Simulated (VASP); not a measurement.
# C: options of its dispersion term

C, P6_3/mmc (no. 194), 4 atoms in the cell. PBE with TS; PAW potentials C (PBE set). VASP 6.6.1.

Wanted: energy within 2 meV/atom; pressure within 0.1 GPa.

POSCAR:
```
C
1.0
    2.4610000000      0.0000000000      0.0000000000
   -1.2305000000      2.1312885187      0.0000000000
    0.0000000000      0.0000000000      6.7080000000
C
4
Direct
    0.0000000000      0.0000000000      0.2500000000
    0.0000000000      0.0000000000      0.7500000000
    0.3333333333      0.6666666667      0.2500000000
    0.6666666667      0.3333333333      0.7500000000
```

## Inputs of the Tkatchenko-Scheffler term

| Inputs of the Tkatchenko-Scheffler term | Energy less reference (meV/atom) | Pressure (GPa) | SCF iterations | Time (s) |
|---|---|---|---|---|
| default | 0.0 | -0.22 | 13 | 13 |
| VDW_RADIUS = 15 | 1.4 | -0.17 | 13 | 19 |
| VDW_RADIUS = 100 | 0.0 | -0.22 | 13 | 13 |
| VDW_SR = 0.9 | -11.1 | -0.92 | 13 | 13 |
| VDW_D = 15.0 | -1.9 | -0.03 | 13 | 15 |
| VDW_ALPHA = 12.000, VDW_C6AU = 46.600 | 0.0 | -0.22 | 13 | 14 |
| VDW_ALPHA = 12.000, VDW_C6AU = 51.260 | -14.3 | -0.57 | 13 | 12 |

Chosen: default; no other choice that stays within half of the tolerance saves 30 % of the time.

## The input

INCAR:
```
  ALGO = Normal
  EDIFF = 1E-7
  ENCUT = 520
  ISIF = 2
  ISMEAR = 0
  IVDW = 2
  LASPH = T
  LCHARG = F
  LREAL = F
  LWAVE = F
  NELM = 100
  PREC = Accurate
  SIGMA = 0.02
```

KPOINTS:
```
k-points
0
Gamma
  9 9 3
```

Commands:
```
cat potpaw_PBE.64/C/POTCAR > POTCAR
mpirun -np 1 vasp_std > vasp.out
```

Limits: the k mesh, the cutoff and the smearing weren't tested, and some of these options change the model, not its accuracy.

The chosen input took VASP 6.6.1 13 s on 1 core (Intel Xeon Platinum 8259CL @ 2.50GHz (Skylake/Cascade Lake)), a shared host.
